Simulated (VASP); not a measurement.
# TaS2 in VASP: a series of runs

Aim: see how the results for TaS2 move with the level of theory and the settings. Levels: PBE, HSE06. Tasks: work function.

Program: VASP 6.6.1. These are calculated values, not measurements. Logs are shortened: lines on timing, memory, paths and dates and some standing lists are left out, and cuts for length are marked.

### Step 1. Starting point

The cell holds a sheet with vacuum, 3 atoms: a = 3.316 Å, b = 3.316 Å, c = 19.120 Å, α = 90.00°, β = 90.00°, γ = 120.00°.

The cell was built by a generator and needn't be a form met in nature.

### Step 2. Work function, PBE

INCAR reads:

```
SYSTEM = TaS2
PREC = Accurate
ENCUT = 520
EDIFF = 1E-6
ISMEAR = 0
SIGMA = 0.08
LREAL = .False.
LASPH = .True.
NELM = 100
ALGO = Normal
ISIF = 2
LWAVE = .False.
LCHARG = .True.
LDIPOL = .True.
IDIPOL = 3
DIPOL = 0.5 0.5 0.500
GGA = PE
LVHAR = .True.
LVACPOTAV = .True.
KPAR = 4
```

KPOINTS reads:

```
Automatic mesh
0
Gamma
  12 12 1
  0 0 0
```

POSCAR reads:

```
TaS2                                    
1.0
    3.3164777076      0.0000000000      0.0000000000
   -1.6582388538      2.8721539453      0.0000000000
    0.0000000000      0.0000000000     19.1200000000
  S               Ta            
     2     1
Direct
     0.6666669999999968    0.3333330000000032    0.4181367576965141
     0.6666669999999968    0.3333330000000032    0.5818632423034857
     0.3333330000000032    0.6666669999999968    0.5000000000000000
```

Potentials or basis: VASP PAW PBE potentials, release 64 (S, Ta_pv).

The run is started by

```console
> cat potpaw_PBE.64/S/POTCAR potpaw_PBE.64/Ta_pv/POTCAR > POTCAR
> mpirun -np 4 vasp_std > vasp.out
```

OUTCAR:

```text
SYSTEM = TaS2
   PREC = Accurate
   ENCUT = 520
   EDIFF = 1E-6
   ISMEAR = 0
   LREAL = .False.
   LASPH = .True.
   NELM = 100
   ISIF = 2
   GGA = PE

 ion  position               nearest neighbor table
   1  0.667  0.333  0.418-   3 2.47   3 2.47   3 2.47
   2  0.667  0.333  0.582-   3 2.47   3 2.47   3 2.47
   3  0.333  0.667  0.500-   1 2.47   2 2.47   1 2.47   2 2.47   1 2.47   2 2.47

  LATTYP: Found a hexagonal cell.
 ALAT       =     3.3164777076
 C/A-ratio  =     5.7651525762

  Lattice vectors:

 A1 = (   3.3164777076,   0.0000000000,   0.0000000000)
 A2 = (  -1.6582388538,   2.8721539453,   0.0000000000)
 A3 = (   0.0000000000,   0.0000000000,  19.1200000000)

Analysis of symmetry for initial positions (statically):
=====================================================================
 Subroutine PRICEL returns:
 Original cell was already a primitive cell.

 Routine SETGRP: Setting up the symmetry group for a
 hexagonal supercell.

 Subroutine GETGRP returns: Found 12 space group operations
 (whereof 12 operations were pure point group operations)
 out of a pool of 24 trial point group operations.

The static configuration has the point symmetry D_3h.

Analysis of symmetry for dynamics (positions and initial velocities):
=====================================================================
 Subroutine PRICEL returns:
 Original cell was already a primitive cell.

 Routine SETGRP: Setting up the symmetry group for a
 hexagonal supercell.

 Subroutine GETGRP returns: Found 12 space group operations
 (whereof 12 operations were pure point group operations)
 out of a pool of 24 trial point group operations.

The dynamic configuration has the point symmetry D_3h.

 Subroutine INISYM returns: Found 12 space group operations
 (whereof 12 operations are pure point group operations),
 and found     1 'primitive' translations

----------------------------------------------------------------------------------------

                                     Primitive cell

  volume of cell :     182.1263

  direct lattice vectors                    reciprocal lattice vectors
     3.316477708  0.000000000  0.000000000     0.301524716  0.174085376  0.000000000
    -1.658238854  2.872153945  0.000000000     0.000000000  0.348170752  0.000000000
     0.000000000  0.000000000 19.120000000     0.000000000  0.000000000  0.052301255

  length of vectors
     3.316477708  3.316477707 19.120000000     0.348170752  0.348170752  0.052301255

  position of ions in fractional coordinates (direct lattice)
     0.666667000  0.333333000  0.418136758
     0.666667000  0.333333000  0.581863242
[... 94 lines left out ...]
  volume/ion in A,a.u.               =      60.71       409.68
  Fermi-wavevector in a.u.,A,eV,Ry     =   0.821347  1.552120  9.178633  0.674610
  Thomas-Fermi vector in A             =   1.932490
   LORBIT       =      0    0 simple, 1 ext, 2 COOP (PROOUT), +10 PAW based schemes
   GGA     = PE    functional components
   LHFCALC =     F    Hartree Fock is set to
   AEXX    =    0.0000 exact exchange contribution
   IVDW    =     0    specifies the selected vdW correction
   LEPSILON=     F    determine dielectric tensor
   LRPA    =     F    only Hartree local field effects (RPA)
 non-spin polarized calculation
 Gauss-broadening in eV      SIGMA  =   0.08
  energy-cutoff  :      520.00
  volume of cell :      182.13
 maximum number of plane-waves:      4938
 NGX is ok and might be reduce to    28
   NGX = 13   NGY = 13   NGZ = 71

 dipolmoment           0.000000      0.000000     -0.000000 electrons x Angstroem

 number of electron      22.9999997 magnetization

 dipolmoment           0.000000      0.000000      0.000000 electrons x Angstroem

 Free energy of the ion-electron system (eV)
  ---------------------------------------------------
  ext. energy  EPLUGINS =         0.00000000
  ---------------------------------------------------
  free energy    TOTEN  =       -23.21524587 eV

  energy without entropy =      -23.20843235  energy(sigma->0) =      -23.21183911

 E-fermi :  -2.5271     XC(G=0):  -3.8479

 val. band max:       -2.5773109914   @ k =   0.1667   0.1667   0.0000
 cond. band min:      -2.5143266334   @ k =   0.2500   0.0000   0.0000
 fundamental gap:      0.0629843579
 Fermi energy:        -2.5271207187

 k-point     1 :       0.0000    0.0000    0.0000
  band No.  band energies     occupation
      1     -37.0414      2.00000
      2     -36.9214      2.00000
      3     -36.9214      2.00000
      4     -16.5767      2.00000
      5     -15.0129      2.00000
      6      -8.1435      2.00000
      7      -4.9266      2.00000
      8      -4.9266      2.00000
      9      -4.1008      2.00000
     10      -3.7905      2.00000
     11      -3.7904      2.00000
     12      -1.5314      0.00000
     13       0.7799      0.00000
     14       0.7814      0.00000
[... 311 lines left out ...]
      2     -37.1210      2.00000
      3     -36.9734      2.00000
      4     -14.5631      2.00000
      5     -14.3822      2.00000
      6      -7.5053      2.00000
      7      -7.2184      2.00000
      8      -6.4323      2.00000
      9      -6.0086      2.00000
     10      -5.2580      2.00000
     11      -4.3292      2.00000
     12      -1.8219      0.00000
     13      -0.0848      0.00000
     14       1.7263      0.00000
     15       2.2604      0.00000

------------------------ aborting loop because EDIFF is reached ----------------------------------------

  FORCE on cell =-STRESS in cart. coord.  units (eV):
  Direction    XX          YY          ZZ          XY          YZ          ZX
  --------------------------------------------------------------------------------------
  -------------------------------------------------------------------------------------
  Total        0.7803324      0.7803324      0.3072834     -0.0000000      0.0000000     -0.0000000
  in kB        6.8646366      6.8646366      2.7031929     -0.0000000      0.0000000     -0.0000000
  external PRESSURE =       5.4774887 kB  Pullay stress =       0.0000000 kB

 VOLUME and BASIS-vectors are now :
 -----------------------------------------------------------------------------
  energy-cutoff  :      520.00
  volume of cell :      182.13
      direct lattice vectors                 reciprocal lattice vectors
     3.316477708  0.000000000  0.000000000     0.301524716  0.174085376  0.000000000
    -1.658238854  2.872153945  0.000000000     0.000000000  0.348170752  0.000000000
     0.000000000  0.000000000 19.120000000     0.000000000  0.000000000  0.052301255

 POSITION                                       TOTAL-FORCE (eV/Angst)
 -----------------------------------------------------------------------------------
      1.65824      0.95738      7.99477        -0.000000      0.000000     -0.105345
      1.65824      0.95738     11.12523        -0.000000      0.000000      0.105345
     -0.00000      1.91477      9.56000         0.000000     -0.000000      0.000000
 -----------------------------------------------------------------------------------
    total drift:                               -0.001269      0.000733      0.000000

  FREE ENERGIE OF THE ION-ELECTRON SYSTEM (eV)
  ---------------------------------------------------
  free  energy   TOTEN  =       -23.2152458723 eV

  energy  without entropy=      -23.2084323502  energy(sigma->0) =      -23.21183911

 vacuum level on the upper side and lower side of the slab         3.371         3.371
```

Wall time 18 s (4 MPI ranks of Intel Xeon 6975P-C (Granite Rapids), shared host); peak memory 0.36 GiB.

Results:

* Free energy: -23.2152 eV
* Largest force: 0.105 eV/Å
* Band gap on the k mesh: none (metal or under the smearing width)
* Work function of the upper face: 5.90 eV
* Work function of the lower face: 5.90 eV

Forces on the atoms (eV/Å):
```
S    0.000  0.000 -0.105
S    0.000  0.000  0.105
Ta   0.000  0.000  0.000
```

### Step 3. Work function, PBE, non-collinear spin, zero start, spin-orbit coupling

INCAR, as its differences from that of step 2:

```diff
@@ -13,2 +13,8 @@
 LCHARG = .True.
+LNONCOLLINEAR = .True.
+MAGMOM = 0 0 0 0 0 0 0 0 0
+LORBIT = 11
+LSORBIT = .True.
+GGA_COMPAT = .False.
+LMAXMIX = 4
 LDIPOL = .True.
```

KPOINTS is that of step 2.

POSCAR is that of step 2.

Potentials or basis: VASP PAW PBE potentials, release 64 (S, Ta_pv).

The run is started by

```console
> cat potpaw_PBE.64/S/POTCAR potpaw_PBE.64/Ta_pv/POTCAR > POTCAR
> mpirun -np 4 vasp_ncl > vasp.out
```

OUTCAR:

```text
SYSTEM = TaS2
   PREC = Accurate
   ENCUT = 520
   EDIFF = 1E-6
   ISMEAR = 0
   LREAL = .False.
   LASPH = .True.
   NELM = 100
   ISIF = 2
   LNONCOLLINEAR = .True.
   LORBIT = 11
   LSORBIT = .True.
   GGA = PE

 ion  position               nearest neighbor table
   1  0.667  0.333  0.418-   3 2.47   3 2.47   3 2.47
   2  0.667  0.333  0.582-   3 2.47   3 2.47   3 2.47
   3  0.333  0.667  0.500-   1 2.47   2 2.47   1 2.47   2 2.47   1 2.47   2 2.47

  LATTYP: Found a hexagonal cell.
 ALAT       =     3.3164777076
 C/A-ratio  =     5.7651525762

  Lattice vectors:

 A1 = (   3.3164777076,   0.0000000000,   0.0000000000)
[... 1093 lines left out ...]
     0.0000000     0.0000000     0.0000000     0.0000000     0.0000000     0.0000000     0.0000000
     0.0000000     0.0000000     0.0000000     0.0000000     0.0000000     0.0000000     0.0000000
     0.0000000     0.0000000     0.0000000     0.0000000     0.0000000     0.0000000     0.0000000
     0.0000000     0.0000000     0.0000000     0.0000000     0.0000000     0.0000000     0.0000000
     0.0000000     0.0000000     0.0000000     0.0000000     0.0000000     0.0000000     0.0000000
     0.0000000     0.0000000     0.0000000     0.0000000     0.0000000     0.0000000     0.0000000

 total charge

# of ion       s       p       d       tot
------------------------------------------
    1        1.352   2.384   0.000   3.736
    2        1.352   2.384   0.000   3.736
    3        0.299   6.216   2.306   8.820
--------------------------------------------------
tot          3.003  10.983   2.306  16.292

 magnetization (x)

# of ion       s       p       d       tot
------------------------------------------
    1        0.000   0.000   0.000   0.000
    2       -0.000   0.000   0.000   0.000
    3       -0.000   0.000   0.000   0.000
--------------------------------------------------
tot          0.000   0.000   0.000   0.000

 magnetization (y)

# of ion       s       p       d       tot
------------------------------------------
    1        0.000   0.000   0.000   0.000
    2        0.000   0.000   0.000   0.000
    3        0.000   0.000   0.000   0.000
--------------------------------------------------
tot          0.000   0.000   0.000   0.000

 magnetization (z)

# of ion       s       p       d       tot
------------------------------------------
    1       -0.000   0.000   0.000   0.000
    2       -0.000   0.000   0.000   0.000
    3        0.000  -0.000  -0.000  -0.000
--------------------------------------------------
tot         -0.000   0.000  -0.000  -0.000
```

OSZICAR:

```text
N       E                     dE             d eps       ncg     rms          rms(c)
DAV:   1     0.169207012772E+03    0.16921E+03   -0.10335E+04  2244   0.120E+03
DAV:   2    -0.680293466828E+01   -0.17601E+03   -0.17172E+03  2580   0.254E+02
DAV:   3    -0.249124820652E+02   -0.18110E+02   -0.17952E+02  2298   0.799E+01
[... 17 lines left out ...]
DAV:  21    -0.238985507148E+02   -0.85248E-05   -0.31896E-07  1522   0.239E-03    0.106E-03
DAV:  22    -0.238985567187E+02   -0.60038E-05   -0.30828E-07  1518   0.217E-03    0.370E-04
DAV:  23    -0.238985579608E+02   -0.12421E-05   -0.35417E-08  1346   0.847E-04    0.249E-04
DAV:  24    -0.238985592286E+02   -0.12678E-05   -0.67421E-08  1386   0.733E-04    0.377E-04
DAV:  25    -0.238985593507E+02   -0.12212E-06   -0.10376E-08  1128   0.369E-04
   1 F= -.23898559E+02 E0= -.23894043E+02  d E =-.903192E-02  mag=     0.0000     0.0000    -0.0000
```

It took 2.3 min on 4 MPI ranks of Intel Xeon 6975P-C (Granite Rapids), shared host; peak memory 0.97 GiB.

Results:

| Property | Result |
| --- | --- |
| Free energy | -23.8986 eV |
| Largest force | 0.101 eV/Å |
| Net moment | 0.00 μB per cell |
| Valence electrons inside the program's atomic spheres | S 3.74; Ta 8.82 |
| Work function of the upper face | 5.88 eV |
| Work function of the lower face | 5.88 eV |

Forces on the atoms (eV/Å):
```
S    0.000  0.000 -0.101
S    0.000  0.000  0.101
Ta   0.000  0.000  0.000
```

Moments on the atoms (μB; x, y, z):
```
S   0.00 0.00 0.00
S   0.00 0.00 0.00
Ta  0.00 0.00 0.00
```

### Step 4. Work function, HSE06

POSCAR is that of step 3.

INCAR.step1 reads:

```
SYSTEM = TaS2
PREC = Accurate
ENCUT = 520
EDIFF = 1E-5
ISMEAR = 0
SIGMA = 0.08
LREAL = .False.
LASPH = .True.
NELM = 100
ALGO = Normal
ISIF = 2
LWAVE = .True.
LDIPOL = .True.
IDIPOL = 3
DIPOL = 0.5 0.5 0.500
GGA = PE
KPAR = 4
```

INCAR.step2 reads:

```
SYSTEM = TaS2
PREC = Accurate
ENCUT = 520
EDIFF = 1E-6
ISMEAR = 0
SIGMA = 0.08
LREAL = .False.
LASPH = .True.
NELM = 100
ALGO = Normal
ISIF = 2
LWAVE = .False.
LCHARG = .True.
LDIPOL = .True.
IDIPOL = 3
DIPOL = 0.5 0.5 0.500
GGA = PE
LHFCALC = .True.
HFSCREEN = 0.2
PRECFOCK = Fast
LVHAR = .True.
LVACPOTAV = .True.
ISTART = 1
KPAR = 4
```

KPOINTS reads:

```
Automatic mesh
0
Gamma
  6 6 1
  0 0 0
```

Potentials or basis: VASP PAW PBE potentials, release 64 (S, Ta_pv).

The run is started by

```console
> cat potpaw_PBE.64/S/POTCAR potpaw_PBE.64/Ta_pv/POTCAR > POTCAR
> cp INCAR.step1 INCAR
> mpirun -np 4 vasp_std > vasp.out
> cp INCAR.step2 INCAR
> mpirun -np 4 vasp_std > vasp.out
```

OUTCAR:

```text
SYSTEM = TaS2
   PREC = Accurate
   ENCUT = 520
   EDIFF = 1E-6
   ISMEAR = 0
   LREAL = .False.
   LASPH = .True.
   NELM = 100
   ISIF = 2
   GGA = PE
   LHFCALC = .True.
   HFSCREEN = 0.2
   PRECFOCK = Fast
   ISTART = 1

 ion  position               nearest neighbor table
   1  0.667  0.333  0.418-   3 2.47   3 2.47   3 2.47
   2  0.667  0.333  0.582-   3 2.47   3 2.47   3 2.47
   3  0.333  0.667  0.500-   1 2.47   2 2.47   1 2.47   2 2.47   1 2.47   2 2.47

  LATTYP: Found a hexagonal cell.
 ALAT       =     3.3164777076
 C/A-ratio  =     5.7651525762

  Lattice vectors:

 A1 = (   3.3164777076,   0.0000000000,   0.0000000000)
 A2 = (  -1.6582388538,   2.8721539453,   0.0000000000)
 A3 = (   0.0000000000,   0.0000000000,  19.1200000000)

Analysis of symmetry for initial positions (statically):
=====================================================================
 Subroutine PRICEL returns:
 Original cell was already a primitive cell.

 Routine SETGRP: Setting up the symmetry group for a
[... 180 lines left out ...]
      6      -9.2839      2.00000
      7      -5.7122      2.00000
      8      -5.7122      2.00000
      9      -4.8306      2.00000
     10      -4.4459      2.00000
     11      -4.4458      2.00000
     12      -1.3916      0.00000
     13       1.0972      0.00000
     14       1.0977      0.00000
[... 95 lines left out ...]
      2     -39.9532      2.00000
      3     -39.7807      2.00000
      4     -16.3970      2.00000
      5     -16.2146      2.00000
      6      -8.5913      2.00000
      7      -8.2754      2.00000
      8      -7.4099      2.00000
      9      -6.9860      2.00000
     10      -6.1448      2.00000
     11      -5.1346      2.00000
     12      -1.8098      0.00000
     13       0.2108      0.00000
     14       2.1410      0.00000
     15       2.7431      0.00000

------------------------ aborting loop because EDIFF is reached ----------------------------------------

  FORCE on cell =-STRESS in cart. coord.  units (eV):
  Direction    XX          YY          ZZ          XY          YZ          ZX
  --------------------------------------------------------------------------------------
  -------------------------------------------------------------------------------------
  Total       -0.4022750     -0.4022750     -0.9083635      0.0000000      0.0000000      0.0000000
  in kB       -3.5388405     -3.5388405     -7.9909346      0.0000000      0.0000000      0.0000000
  external PRESSURE =      -5.0228719 kB  Pullay stress =       0.0000000 kB

 VOLUME and BASIS-vectors are now :
 -----------------------------------------------------------------------------
  energy-cutoff  :      520.00
  volume of cell :      182.13
      direct lattice vectors                 reciprocal lattice vectors
     3.316477708  0.000000000  0.000000000     0.301524716  0.174085376  0.000000000
    -1.658238854  2.872153945  0.000000000     0.000000000  0.348170752  0.000000000
     0.000000000  0.000000000 19.120000000     0.000000000  0.000000000  0.052301255

 POSITION                                       TOTAL-FORCE (eV/Angst)
 -----------------------------------------------------------------------------------
      1.65824      0.95738      7.99477         0.000000     -0.000000      0.279825
      1.65824      0.95738     11.12523        -0.000000     -0.000000     -0.279825
     -0.00000      1.91477      9.56000         0.000000      0.000000      0.000000
 -----------------------------------------------------------------------------------
    total drift:                               -0.001197      0.000621     -0.000029

  FREE ENERGIE OF THE ION-ELECTRON SYSTEM (eV)
  ---------------------------------------------------
  free  energy   TOTEN  =       -27.4280133427 eV

  energy  without entropy=      -27.4117314723  energy(sigma->0) =      -27.41987241

 vacuum level on the upper side and lower side of the slab         3.381         3.381
```

OUTCAR.step1:

```text
SYSTEM = TaS2
   PREC = Accurate
   ENCUT = 520
   EDIFF = 1E-5
   ISMEAR = 0
   LREAL = .False.
   LASPH = .True.
[... 340 lines left out ...]
      1.65824      0.95738     11.12523        -0.000000      0.000000      0.154344
     -0.00000      1.91477      9.56000         0.000000     -0.000000      0.000000
 -----------------------------------------------------------------------------------
    total drift:                               -0.001268      0.000732      0.000000

  FREE ENERGIE OF THE ION-ELECTRON SYSTEM (eV)
  ---------------------------------------------------
  free  energy   TOTEN  =       -23.2060445915 eV

  energy  without entropy=      -23.1895736304  energy(sigma->0) =      -23.19780911

 vacuum level on the upper side and lower side of the slab         3.194         3.194
```

It took 84 s on 4 MPI ranks of Intel Xeon 6975P-C (Granite Rapids), shared host; peak memory 0.42 GiB.

What came out:

```yaml
Free_energy: -27.4280 eV
Largest_force: 0.280 eV/Å
Band_gap_on_the_k_mesh: none (metal or under the smearing width)
Work_function_of_the_upper_face: 6.04 eV
Work_function_of_the_lower_face: 6.04 eV
```

Forces on the atoms (eV/Å):
```
S    0.000  0.000  0.280
S    0.000  0.000 -0.280
Ta   0.000  0.000  0.000
```

Caveat: the k mesh is coarse (spacing up to 0.36 Å⁻¹), so the values aren't converged, least of all with exact exchange; the PAW data sets were made with another functional, which shifts forces and pressure a little. The run has no spin-orbit coupling, so splittings on Ta are missing.

### Step 5. The runs side by side

```csv
level,spin,k mesh,grid for exact exchange (PRECFOCK),screening parameter,mesh quality,gap on the mesh (eV),largest force (eV/Å),work function (eV)
PBE,off,12 × 12 × 1,-,-,not flagged,none,0.11,5.90
PBE,"non-collinear, zero start, SOC",12 × 12 × 1,-,-,not flagged,-,0.10,5.88
HSE06,off,6 × 6 × 1,Fast,0.2 1/A,coarse,none,0.28,6.04
```

Alike in all rows: task work function; potentials or basis VASP PAW PBE potentials, release 64 (S, Ta_pv); cell as given; cutoff (eV) 520; smearing gaussian 0.08 eV.

Caveats: some runs use coarse meshes; the PAW data sets were made with another functional, which shifts forces and pressure a little (some runs).

Absolute energies hang on the potentials; compare differences alone.
